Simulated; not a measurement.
# GdSi (FeB-type structure)

The computed numbers are results of PBE, scalar-relativistic (collinear spin) in a plane-wave PAW code at 420 eV, 4×8×6 k-mesh, Gaussian smearing of 0.05 eV; PAW files: the program's generated set soft_2.

```xyz
8
Lattice="7.9879 0.0000 0.0000 0.0000 3.8790 0.0000 0.0000 0.0000 5.7615" Properties=species:S:1:pos:R:3 pbc="T T T"
Gd    6.5555    0.9698    0.6614
Gd    2.5615    0.9698    2.2193
Gd    1.4324    2.9093    5.1001
Gd    5.4263    2.9093    3.5422
Si   -0.2864    0.9698    3.6035
Si    3.7075    0.9698    5.0388
Si    8.2743    2.9093    2.1581
Si    4.2803    2.9093    0.7227
```

The start was a prototype's sites filled with these elements; the Crystallography Open Database holds the compound in this structure.

The geometry is fixed. Moments are started on Gd in several ways. Signs follow the order of those atoms.

The starts:
- ferromagnetic
- no spin polarisation
- antiferromagnetic in the cell, signs ++--
- antiferromagnetic in the cell, signs +-+-
- antiferromagnetic in the cell, signs +--+

Which start ends lowest?

Lowest, alike within 0.5 meV/atom: ferromagnetic; antiferromagnetic in the cell, signs +--+.

```csv
start,largest typed moment (μB),ΔE (meV/atom),gap on the mesh (eV),P (GPa),final spin moments (μB)
ferromagnetic,7.00,0.0,metal,0.0,Gd 7.05
no spin polarisation,0.00,3789.9,metal,-0.6,none
"antiferromagnetic in the cell, signs ++--",7.00,5.5,metal,0.1,"Gd 7.00, -7.00"
"antiferromagnetic in the cell, signs +-+-",7.00,4.3,metal,0.1,"Gd 7.01, -7.01"
"antiferromagnetic in the cell, signs +--+",7.00,0.2,metal,0.2,"Gd 7.03, -7.03"
```

The program noted a lower state or an instability beside: antiferromagnetic in the cell, signs ++--; antiferromagnetic in the cell, signs +-+-. The lower rows of the table may be what it saw.

The atoms aren't at rest in: no spin polarisation (forces up to 0.23 eV/Å); antiferromagnetic in the cell, signs ++-- (forces up to 0.09 eV/Å); antiferromagnetic in the cell, signs +-+- (forces up to 0.10 eV/Å), so relaxing would lower these rows.

The row without spin polarisation prices the pairing of the open shell's electrons, not a magnetic ordering energy.

Only orders that fit these small cells were tried, so the real crystal's order may be another.

Without a U the 4f levels of Gd lie too near the Fermi level, so their share of the states there, and what hangs on it, is overstated. No spin–orbit coupling, a notable omission for heavy elements. Site moments are of spin, integrated over atomic spheres.

A lower state of the open shells can't be excluded.

Timing: 7 of the runs behind this (inputs of 8 atoms) needed 50 s to 12 min of wall time each (median 85 s), on 4 threads of Arm Neoverse V1. Of these: PBE single point (5 runs), 50 to 91 s each; PBE cell relaxation, 12 min. Launch command: `dft run input.yaml --threads 4 --pin off --max-ram 8192MiB --backend cpu --events-out ev --progress --plain --runs-dir out`. The times give a sense of scale, and aren't a controlled comparison. The hosts were shared, and the program was a development build.
